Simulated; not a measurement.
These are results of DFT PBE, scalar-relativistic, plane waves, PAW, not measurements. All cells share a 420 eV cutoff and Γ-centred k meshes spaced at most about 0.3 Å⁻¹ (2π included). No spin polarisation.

Temperature and zero-point effects are left out.

Task: Which of these relaxed structures of ScAl3N4 is the lowest in energy?
A.

```cif
data_structure
_symmetry_space_group_name_H-M 'I4/mmm'
_symmetry_Int_Tables_number 139
_cell_length_a 4.2535
_cell_length_b 4.2535
_cell_length_c 8.2582
_cell_angle_alpha 90.000
_cell_angle_beta 90.000
_cell_angle_gamma 90.000
_cell_volume 149.41
loop_
_atom_site_label
_atom_site_type_symbol
_atom_site_symmetry_multiplicity
_atom_site_Wyckoff_symbol
_atom_site_fract_x
_atom_site_fract_y
_atom_site_fract_z
_atom_site_occupancy
Sc1 Sc 2 a 0.00000 0.00000 0.00000 1
Al1 Al 2 b 0.50000 0.50000 0.00000 1
Al2 Al 4 d 0.00000 0.50000 0.25000 1
N1 N 4 e 0.50000 0.50000 0.23755 1
N2 N 4 c 0.00000 0.50000 0.00000 1
```

B.

```cif
data_structure
_symmetry_space_group_name_H-M 'P-4m2'
_symmetry_Int_Tables_number 115
_cell_length_a 3.1936
_cell_length_b 3.1936
_cell_length_c 9.0883
_cell_angle_alpha 90.000
_cell_angle_beta 90.000
_cell_angle_gamma 90.000
_cell_volume 92.69
loop_
_atom_site_label
_atom_site_type_symbol
_atom_site_symmetry_multiplicity
_atom_site_Wyckoff_symbol
_atom_site_fract_x
_atom_site_fract_y
_atom_site_fract_z
_atom_site_occupancy
Sc1 Sc 1 c 0.50000 0.50000 0.50000 1
Al1 Al 2 e 0.00000 0.00000 0.76434 1
Al2 Al 1 b 0.50000 0.50000 0.00000 1
N1 N 2 g 0.50000 0.00000 0.88255 1
N2 N 2 g 0.50000 0.00000 0.35432 1
```

C.

```cif
data_structure
_symmetry_space_group_name_H-M 'P4/mmm'
_symmetry_Int_Tables_number 123
_cell_length_a 2.9951
_cell_length_b 2.9951
_cell_length_c 8.3286
_cell_angle_alpha 90.000
_cell_angle_beta 90.000
_cell_angle_gamma 90.000
_cell_volume 74.71
loop_
_atom_site_label
_atom_site_type_symbol
_atom_site_symmetry_multiplicity
_atom_site_Wyckoff_symbol
_atom_site_fract_x
_atom_site_fract_y
_atom_site_fract_z
_atom_site_occupancy
Sc1 Sc 1 b 0.00000 0.00000 0.50000 1
Al1 Al 1 a 0.00000 0.00000 0.00000 1
Al2 Al 2 h 0.50000 0.50000 0.76109 1
N1 N 2 g 0.00000 0.00000 0.76398 1
N2 N 1 d 0.50000 0.50000 0.50000 1
N3 N 1 c 0.50000 0.50000 0.00000 1
```

D.

```cif
data_structure
_symmetry_space_group_name_H-M 'P-43m'
_symmetry_Int_Tables_number 215
_cell_length_a 4.5289
_cell_length_b 4.5289
_cell_length_c 4.5289
_cell_angle_alpha 90.000
_cell_angle_beta 90.000
_cell_angle_gamma 90.000
_cell_volume 92.89
loop_
_atom_site_label
_atom_site_type_symbol
_atom_site_symmetry_multiplicity
_atom_site_Wyckoff_symbol
_atom_site_fract_x
_atom_site_fract_y
_atom_site_fract_z
_atom_site_occupancy
Sc1 Sc 1 b 0.50000 0.50000 0.50000 1
Al1 Al 3 d 0.50000 0.00000 0.00000 1
N1 N 4 e 0.76272 0.23728 0.76272 1
```

Result: B. The next of these, D, lies 19 meV/atom higher. Forms: B P-4m2; D P-43m; C P4/mmm; A I4/mmm. Counting N atoms around Al and Sc (those within 1.25 times the shortest such distance or 1.15 times the sum of covalent radii): B has Sc 4, Al 4; D has Sc 4, Al 4; C has Sc 6, Al 6; A has Sc 6, Al 6. All come from invented guesses.

Cells relaxed within their symmetry can be saddle points. Some structure types and database cells were kept out of the candidates from the start, so a known form may be missing.
